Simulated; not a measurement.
Ba2Bi, a known structure type with other elements, at an estimated volume

```
CELL_PARAMETERS angstrom
0.00000 5.24571 0.00000
5.24571 0.00000 0.00000
2.62286 2.62286 -9.25591
ATOMIC_POSITIONS crystal
Ba 0.50000 0.00000 0.00000
Ba 0.00000 0.50000 0.00000
Ba 0.32900 0.32900 0.34200
Ba 0.67100 0.67100 0.65800
Bi 0.13800 0.13800 0.72400
Bi 0.86200 0.86200 0.27600
```

The numbers come from plane-wave PAW DFT: PBE, no spin polarisation, 420 eV, 5×5×5 Γ-centred k points, cold occupations (width 0.014 eV). Nothing was relaxed.

**Question.** How is the charge shared?

**Answer.** Bader charges in e: Ba +0.62 to +1.11, Bi -1.73. In the mean Ba gives up most and Bi takes most.

**Question.** Is there a gap?

**Answer.** It is a metal, with about 3.4 states/eV a cell as the mean within 0.25 eV of the Fermi level.

**Question.** Is the cell too large or too small?

**Answer.** The pressure is 2.2 GPa (compression positive), so with the atoms held at these fractions the cell would first expand.

**Question.** Where is the largest force?

**Answer.** The largest is on Ba4 (and as large on other atoms): 0.49 eV/Å, components (0.00, 0.00, 0.49). It makes 0° with the line to a nearest neighbour, Bi6 at 3.54 Å, pointing towards it.

**Question.** What is the formation energy?

**Answer.** -0.76 eV an atom against the elements' usual phases (free molecules for gases, crystals otherwise, with no correction for O₂ or N₂), so it is bound against them; other compounds may still compete. Relaxing would lower it.

Origin: a known structure type with other elements, at an estimated volume, so it need not be a known compound.

Time and hardware: the run behind this (6 atoms in its input) took 67 s of wall time on one thread (processor not recorded). The program was a development build.
